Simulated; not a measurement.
Theory: DFT PBE, scalar-relativistic, plane waves, PAW. All cells share a 420 eV cutoff and Γ-centred k meshes spaced about 0.3 Å⁻¹ or finer (0.25 for metals, 2π included). No spin polarisation in the final relaxations.

All energies are static (0 K, no zero-point motion). All come from trial cells, and lower structures may exist.

Problem. Which of these relaxed structures of In₂GaAs₃ is the lowest in energy?
A.

Space group P3m1 (No. 156). a = 4.272 Å, b = 4.272 Å, c = 10.494 Å, α = 90.00°, β = 90.00°, γ = 120.00°
| atom | site | symmetry | x | y | z |
| --- | --- | --- | --- | --- | --- |
| In | 1b | 3m. | 0.3333 | 0.6667 | 0.3280 |
| In | 1c | 3m. | 0.6667 | 0.3333 | 0.6731 |
| Ga | 1a | 3m. | 0.0000 | 0.0000 | 0.0006 |
| As | 1a | 3m. | 0.0000 | 0.0000 | 0.2376 |
| As | 1c | 3m. | 0.6667 | 0.3333 | 0.9285 |
| As | 1b | 3m. | 0.3333 | 0.6667 | 0.5822 |

B.

Space group Imm2 (No. 44). a = 4.263 Å, b = 12.801 Å, c = 6.052 Å, α = 90.00°, β = 90.00°, γ = 90.00°
```json
{"atom": "In", "site": "4d", "symmetry": "m..", "x": "0.5000", "y": "0.1640", "z": "0.5001"}
{"atom": "Ga", "site": "2a", "symmetry": "mm2", "x": "0.0000", "y": "0.0000", "z": "0.9984"}
{"atom": "As", "site": "4d", "symmetry": "m..", "x": "0.5000", "y": "0.3405", "z": "0.2630"}
{"atom": "As", "site": "2b", "symmetry": "mm2", "x": "0.5000", "y": "0.0000", "z": "0.2256"}
```

C.

Space group P6_3mc (No. 186). a = 4.261 Å, b = 4.261 Å, c = 21.094 Å, α = 90.00°, β = 90.00°, γ = 120.00°
```csv
atom,site,symmetry,x,y,z
In,2b,3m.,0.6667,0.3333,0.1643
In,2b,3m.,0.3333,0.6667,0.3365
Ga,2b,3m.,0.6667,0.3333,0.5003
As,2b,3m.,0.6667,0.3333,0.6189
As,2b,3m.,0.6667,0.3333,0.2910
As,2b,3m.,0.3333,0.6667,0.4640
```

Solution. B. It has In and Ga ordered on zinc blende sites, space group Imm2 (No. 44); the next, A, with In and Ga ordered on zinc blende sites, space group P3m1 (No. 156), lies 14 meV/atom higher. Counting As atoms around Ga and In (those within 1.25 times the shortest such distance or 1.15 times the sum of covalent radii), the lowest and the next both have In 4, Ga 4.

With atoms moved at random, Imm2 came back. Without a clear test, and held by symmetry: P3m1 and P6_3mc. Some types were kept out of the candidates beforehand, so the set may lack a known form.

Cost: 6 of the runs behind this (PBE cell relaxation; inputs of 6 to 12 atoms) took 48 s to 9.8 min of wall time each (median 2.7 min), on one thread of Intel Xeon at 2.7 GHz. Launch command: `dft run input.yaml --threads 1 --pin off --max-ram 2560MiB --backend cpu --events-out ev --progress --plain --runs-dir out`. The hosts were shared, and the program was a development build.
